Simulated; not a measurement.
## Two states of CrN

```
Cr N
1.0
     4.13267    2.06634    2.06634
     2.06634    4.13267    2.06634
     2.06634    2.06634    4.13267
Cr N
2 2
Cartesian
  0.0000 0.0000 0.0000
  4.1327 4.1327 4.1327
  2.0663 2.0663 2.0663
  6.1990 6.1990 6.1990
```

Single point with PBE, with U_eff = 2.8 eV on Cr d (all-electron-ortho-atomic projectors). Cutoff 420 eV, PAW datasets, 7×7×7 Γ-centred k mesh, fermi-dirac filling (width 0.0114 eV).

State A: Cr1 up, Cr2 down (collinear spin). State B: Cr1 up, Cr2 up (collinear spin).

**Question.** Which state is lower, and how do they differ?

**Answer.** State A is lower by 94.0 meV an atom at zero smearing.

```csv
state,free energy (meV/atom),largest moment in a small sphere (μB),net moment (μB/cell),gap on mesh (eV),pressure (GPa),largest force (eV/Å)
A,0.0,2.44,0.00,0.60,14.4,0.00
B,93.9,2.53,5.97,metal,20.5,0.00
```

Origin: a known structure type with other elements, at an estimated volume, so it need not be a known compound. Caveats: atoms or cell far from equilibrium; another magnetic order, which this cell may not hold, can open a gap; the k mesh is coarse if the cell is a metal.

Run times: of two timed runs behind this (inputs of 4 atoms), the shorter took 29 s of wall time and the longer 32 s, on one thread (processor not recorded). The program was a development build.
